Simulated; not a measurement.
Input, command and steps of a relaxation.

```yaml
crystal:
  lattice:
    - [-3.9790572, 3.9790572, -3.9790572]
    - [3.9790572, 3.9790572, 3.9790572]
    - [3.9790572, -3.9790572, -3.9790572]
  atoms:
    - { symbol: Pd, position: [0.7510755008, 0.0043074916, 0.2486661483] }
    - { symbol: Pd, position: [0.9909505779, 0.7435947498, 0.2471810337] }
    - { symbol: Pd, position: [0.7447974703, 0.2456795278, 0.9985477658] }
    - { symbol: Pd, position: [0.2476851041, 0.7509881679, 0.0059262176] }
    - { symbol: Ag, position: [0.9997595697, 0.2429622583, 0.7480510448] }
    - { symbol: Ag, position: [0.2462553044, 0.2484861277, 0.5005322492] }
    - { symbol: Ag, position: [0.2472709512, 0.4987789515, 0.2446858067] }
    - { symbol: Ag, position: [0.496817621, 0.5040748349, 0.9990569542] }
    - { symbol: Os, position: [0.2535185012, 0.998697504, 0.7510130193] }
    - { symbol: Os, position: [0.5030982533, 0.9959237895, 0.5015077226] }
    - { symbol: Os, position: [9.92251e-05, 0.4997543397, 0.5014206386] }
    - { symbol: Os, position: [0.5013915141, 0.2587197588, 0.2544193386] }
    - { symbol: Pt, position: [0.7560751191, 0.5016822372, 0.752300359] }
    - { symbol: Pt, position: [0.4978555541, 0.7477114238, 0.746520789] }
    - { symbol: Pt, position: [0.754620795, 0.7580048951, 0.5003976989] }
    - { symbol: Pt, position: [0.0002418706, 0.9980097233, 0.9976071665] }
  symmetry: { detect: false }
basis:
  ecutwfc: 420
kpoints:
  mp_grid: { grid: [3, 3, 3], shift: [0.0, 0.0, 0.0] }
hamiltonian:
  xc: pbe
scf:
  occupations: { method: gaussian, width: 0.1 }
  lower_state_search: "off"
output:
  forces: true
  stress: true
  eigenvalues: true
relax:
  adjacent_minimum: "off"
  f_tol: 0.04
  max_steps: 50
  cell: { stress_tol: 0.3 }
```

```bash
dft run input.yaml --threads 4 --pin off --max-ram 9216MiB --backend cpu --events-out ev --progress --plain --runs-dir out
```

Level of theory: DFT PBE, scalar-relativistic, plane waves, PAW.

Of 7 frames 6 are shown, positions in Å and forces in eV/Å; the SCF threshold varies from step to step. Steps run on the plane waves of an earlier cell, with a Pulay correction in the pressure. The basis is chosen afresh for the last frame, the zero of the energies, and at times for earlier ones too; energy and pressure can step there, also at an unchanged geometry. Where two frames share a geometry here, they differ by under 2 meV/atom and 0.3 GPa. The mark taken_back stands on steps that the optimiser undid.

```xyz
16
Lattice="-3.9791 3.9791 -3.9791 3.9791 3.9791 3.9791 3.9791 -3.9791 -3.9791" Properties=species:S:1:pos:R:3:forces:R:3 pbc="T T T" step=1 free_energy_over_end_meV_per_atom=77.00 pressure_GPa=-4.13
Pd   -1.9820    2.0163   -3.9609    0.6925   -0.0916    0.4789
Pd   -0.0007    5.9183   -1.9678    0.1508    0.4493   -0.9637
Pd    1.9873   -0.0321   -5.9593    0.3491   -0.6090    0.2093
Pd    2.0263    3.9502    1.9791    0.3693    1.0795    0.5252
Ag   -0.0348    1.9683   -5.9879    0.2305    0.2218    0.3389
Ag    2.0005   -0.0230   -1.9828   -0.3855    0.0961   -0.1025
Ag    1.9744    1.9950    0.0271    0.3302   -0.2619   -0.1937
Ag    4.0042    0.0073   -3.9464   -0.1854    0.0910   -0.2288
Os    5.9534    1.9943   -0.0232   -1.6299   -0.9578   -1.6197
Os    3.9565    3.9692   -0.0345    1.2162    0.1801    0.8962
Os    3.9833   -0.0062   -0.0070    1.8557    0.0635    1.5892
Os    0.0467    2.0122   -1.9780   -1.9267   -0.1008   -1.5886
Pt    1.9812    2.0112   -4.0057   -1.0266   -0.0055    0.5391
Pt    3.9646    1.9857   -1.9763    0.4996    0.3818    0.8889
Pt    2.0046    4.0277   -1.9776   -0.2090   -0.7126   -0.3391
Pt    7.9397    0.0026    0.0006   -0.3307    0.1761   -0.4294
16
Lattice="-3.9297 3.9198 -3.9279 3.9288 3.9265 3.9356 3.9465 -3.9275 -3.9523" Properties=species:S:1:pos:R:3:forces:R:3 pbc="T T T" step=2 free_energy_over_end_meV_per_atom=17.68 pressure_GPa=6.24
Pd   -1.9027    1.9788   -3.8932   -0.4382   -0.0117   -0.6263
Pd    0.0142    5.8746   -2.0072    0.0287    0.1870    0.1359
Pd    2.0039   -0.0684   -5.8944   -0.1196    0.4952   -0.0903
Pd    2.0204    3.9687    1.9873   -0.3457   -0.4211   -0.4127
Ag   -0.0093    1.9529   -5.9080    0.0291    0.0890   -0.1434
Ag    1.9671   -0.0174   -1.9670    0.3409   -0.0260    0.2657
Ag    1.9724    1.9498    0.0034   -0.1448   -0.0930    0.0463
Ag    3.9505    0.0095   -3.9389   -0.0286    0.0405   -0.0128
Os    5.7791    1.8909   -0.1458    0.6252    0.2941    0.8285
Os    4.0091    3.9283    0.0311   -0.0447    0.1196    0.0448
Os    4.0782   -0.0028    0.1056   -0.4955   -0.0167   -0.0857
Os   -0.1056    1.9666   -2.0707    0.4076   -0.2170    0.0355
Pt    1.9040    1.9751   -3.9269    0.3775   -0.4201   -0.0444
Pt    3.9579    1.9818   -1.9010   -0.5852    0.0159   -0.5625
Pt    1.9837    3.9115   -1.9680    0.3128    0.0301    0.4018
Pt    7.8314    0.0149   -0.0485    0.0801   -0.0660    0.2195
16
Lattice="-4.0435 3.9149 -4.0354 4.0545 3.9418 4.0513 3.9876 -3.9308 -3.9954" Properties=species:S:1:pos:R:3:forces:R:3 pbc="T T T" step=3 free_energy_over_end_meV_per_atom=3.64 pressure_GPa=-3.06
Pd   -2.0004    1.9758   -4.0248   -0.0039    0.0030    0.0976
Pd    0.0128    5.9086   -2.0448   -0.0269    0.0122    0.0421
Pd    1.9837   -0.0505   -5.9997    0.0401   -0.0096    0.0186
Pd    2.0517    3.9585    2.0269   -0.0538    0.0732    0.0118
Ag   -0.0430    1.9586   -6.0106   -0.0358   -0.0266   -0.0468
Ag    2.0180   -0.0110   -1.9614    0.0557    0.0138   -0.0046
Ag    2.0178    1.9386    0.0331   -0.0516   -0.0094   -0.0076
Ag    3.9880    0.0138   -4.0006    0.0123   -0.0523   -0.0366
Os    5.9132    1.9147   -0.0803   -0.1334   -0.1299   -0.0297
Os    4.1185    3.9449    0.0844    0.0805    0.0748    0.1594
Os    4.1772    0.0000    0.1813    0.0749    0.0598    0.1209
Os   -0.1454    1.9436   -2.1416    0.0808   -0.1030   -0.2086
Pt    1.9298    1.9492   -3.9727   -0.0013    0.0210    0.0002
Pt    4.0180    1.9970   -1.9001    0.0937    0.0057    0.0046
Pt    2.0347    3.9081   -1.9540   -0.0303    0.0491   -0.2019
Pt    7.9717    0.0335    0.0171   -0.1010    0.0181    0.0806
16
Lattice="-4.0400 3.8806 -4.0314 4.0496 3.9034 4.0446 3.9755 -3.8938 -3.9802" Properties=species:S:1:pos:R:3:forces:R:3 pbc="T T T" step=4 free_energy_over_end_meV_per_atom=0.33 pressure_GPa=-0.21
Pd   -2.0053    1.9581   -4.0135   -0.0077    0.0111    0.0459
Pd    0.0050    5.8589   -2.0304   -0.0209   -0.0021    0.0192
Pd    1.9780   -0.0447   -5.9816    0.0200   -0.0053    0.0114
Pd    2.0402    3.9206    2.0220   -0.0350    0.0313   -0.0059
Ag   -0.0521    1.9410   -5.9986   -0.0053   -0.0180    0.0165
Ag    2.0213   -0.0106   -1.9524    0.0064    0.0058   -0.0098
Ag    2.0090    1.9221    0.0319    0.0084   -0.0086   -0.0080
Ag    3.9775    0.0019   -3.9923    0.0047   -0.0205   -0.0237
Os    5.8941    1.8962   -0.0687   -0.0683   -0.0684    0.0114
Os    4.1116    3.9103    0.0957    0.0554    0.0320    0.0900
Os    4.1638    0.0020    0.1875    0.0017    0.0526    0.0235
Os   -0.1378    1.9161   -2.1489    0.0422   -0.0521   -0.0671
Pt    1.9304    1.9323   -3.9664    0.0166   -0.0085   -0.0096
Pt    4.0104    1.9809   -1.8957    0.0505   -0.0049   -0.0029
Pt    2.0251    3.8771   -1.9598   -0.0536    0.0232   -0.0864
Pt    7.9506    0.0347    0.0320   -0.0152    0.0324   -0.0046
16
Lattice="-4.0360 3.8558 -4.0314 4.0530 3.8885 4.0472 3.9929 -3.8715 -4.0041" Properties=species:S:1:pos:R:3:forces:R:3 pbc="T T T" step=5 free_energy_over_end_meV_per_atom=0.38 pressure_GPa=-0.05 taken_back
Pd   -1.9962    1.9397   -4.0183   -0.0474    0.0059   -0.0118
Pd    0.0037    5.8305   -2.0164    0.0199   -0.0134   -0.0124
Pd    2.0124   -0.0578   -6.0015   -0.0764    0.0334   -0.0217
Pd    2.0337    3.9183    2.0281   -0.0039    0.0055   -0.0349
Ag   -0.0281    1.9173   -6.0074   -0.0240   -0.0189   -0.0119
Ag    2.0426   -0.0081   -1.9581    0.0252   -0.0079    0.0020
Ag    2.0258    1.9198    0.0298   -0.0149    0.0160   -0.0335
Ag    3.9994   -0.0126   -4.0179    0.0189   -0.0180    0.0181
Os    5.8753    1.8903   -0.0595    0.0307   -0.0592   -0.0198
Os    4.1432    3.8882    0.1039    0.0103    0.0713   -0.0265
Os    4.1545    0.0047    0.1696    0.0926    0.0530    0.0381
Os   -0.1022    1.8971   -2.1785   -0.0691   -0.0706    0.0148
Pt    1.9612    1.9227   -3.9953   -0.0013    0.0221    0.0566
Pt    4.0275    1.9885   -1.9185   -0.0426   -0.0141   -0.0612
Pt    2.0222    3.8652   -1.9931    0.0429   -0.0317    0.0525
Pt    7.9656    0.0613    0.0014    0.0393    0.0266    0.0519
16
Lattice="-4.0474 3.8694 -4.0381 4.0589 3.8933 4.0505 3.9793 -3.8818 -3.9823" Properties=species:S:1:pos:R:3:forces:R:3 pbc="T T T" step=7 free_energy_over_end_meV_per_atom=0.00 pressure_GPa=0.00
Pd   -2.0143    1.9506   -4.0163   -0.0042    0.0023    0.0019
Pd   -0.0013    5.8450   -2.0218   -0.0017   -0.0003    0.0108
Pd    1.9823   -0.0463   -5.9860    0.0059   -0.0009    0.0080
Pd    2.0345    3.9151    2.0222   -0.0006   -0.0027   -0.0003
Ag   -0.0519    1.9272   -5.9956   -0.0003    0.0005    0.0014
Ag    2.0333   -0.0106   -1.9506    0.0032   -0.0008   -0.0061
Ag    2.0205    1.9218    0.0320    0.0065   -0.0010   -0.0083
Ag    3.9821   -0.0124   -3.9984    0.0007   -0.0063   -0.0044
Os    5.8860    1.8876   -0.0596   -0.0109    0.0015    0.0109
Os    4.1347    3.9007    0.1131   -0.0029    0.0066   -0.0101
Os    4.1637    0.0053    0.1902    0.0011    0.0057   -0.0117
Os   -0.1313    1.9019   -2.1658    0.0090   -0.0155   -0.0016
Pt    1.9434    1.9297   -3.9735    0.0036   -0.0017    0.0027
Pt    4.0170    1.9851   -1.9036    0.0064    0.0069    0.0022
Pt    2.0186    3.8712   -1.9759   -0.0103   -0.0063   -0.0020
Pt    7.9624    0.0526    0.0303   -0.0055    0.0119    0.0066
```

The run took 83 s on 4 threads of Intel(R) Xeon(R) 6975P-C (Granite Rapids), on a shared host, peak memory 1.5 GiB.

The k mesh is coarse. Spin–orbit coupling is left out, which can shift energies with elements as heavy as these. Spin polarisation was left out, and a magnetic state may lie lower.